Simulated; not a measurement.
## Ta and Al on the sites of rock salt: ordering energies of TaAl3N4

All numbers below come from DFT PBE, scalar-relativistic, plane waves, PAW. Settings: cutoff 420 eV, Γ-centred meshes spaced at most about 0.3 Å⁻¹, and about 0.25 Å⁻¹ or finer for metals (2π included), Gaussian smearing. No spin polarisation.

Temperature and zero-point effects are left out. Each row is a relaxed arrangement of Ta and Al on shared sites of the rock salt type. The column n gives the unlike atoms among the 12 nearest shared sites, averaged over those sites; energies count from the lowest row.

```
row       space group    source  atoms  n (of 12)  V (Å³/atom)  gap on mesh (eV)  ΔE (meV/atom)
  1  P4/mmm (No. 123)  invented      8       4.00         9.30                 0              0
  2   Pm-3m (No. 221)  invented      8       6.00         9.38                 0              ?
  3  I4/mmm (No. 139)  invented      8       6.00         9.29                 0             98
```

The cell of row 2:

```
Ta Al N
1.0
     4.21817    0.00000    0.00000
     0.00000    4.21817    0.00000
     0.00000    0.00000    4.21817
Ta Al N
1 3 4
Direct
  0.50000 0.50000 0.50000
  0.00000 0.50000 0.00000
  0.00000 0.00000 0.50000
  0.50000 0.00000 0.00000
  0.50000 0.00000 0.50000
  0.00000 0.00000 0.00000
  0.50000 0.50000 0.00000
  0.00000 0.50000 0.50000
```

**Question.** Estimate the missing energy, and say where the row ranks.

**Answer.** 105 meV/atom, above row 3, the highest. The energy rises with n on the whole, though n alone doesn't fix it. Row 2: Ta is surrounded by 6 N at 2.11 Å and 12 Al at 2.98 Å; around Al lie 6 N at 2.11 Å, 4 Ta at 2.98 Å and 8 Al at 2.98 Å; N on a site of symmetry 4/mmm has 2 Ta at 2.11 Å and 4 Al at 2.11 Å; N on a site of symmetry m-3m has 6 Al at 2.11 Å.

The k mesh leaves some 4 meV/atom of noise in the energy of each metallic cell. These runs have no spin–orbit coupling, which can matter for Ta. A magnetic state wasn't ruled out in cells without spin, among them Pm-3m. The best arrangement computed on the tungsten carbide type lies 242 meV/atom higher than the lowest row. The lowest form computed is outside the table: P-3m1, 35 meV/atom below the lowest row. Only small cells were tried; in real samples the shared sites are often disordered. Some structure types and database cells were kept out of the candidates from the start, so a known form may be missing.

Timing: 6 of the runs behind this (PBE cell relaxation; inputs of 8 atoms) took 11 to 94 s of wall time each (median 33 s), on one thread of Intel Xeon 6975P-C (Granite Rapids). Launch command: `dft run input.yaml --threads 1 --pin off --max-ram 2560MiB --backend cpu --events-out ev --progress --plain --runs-dir out`. The hosts were shared, so the times are rough. The program was a development build.
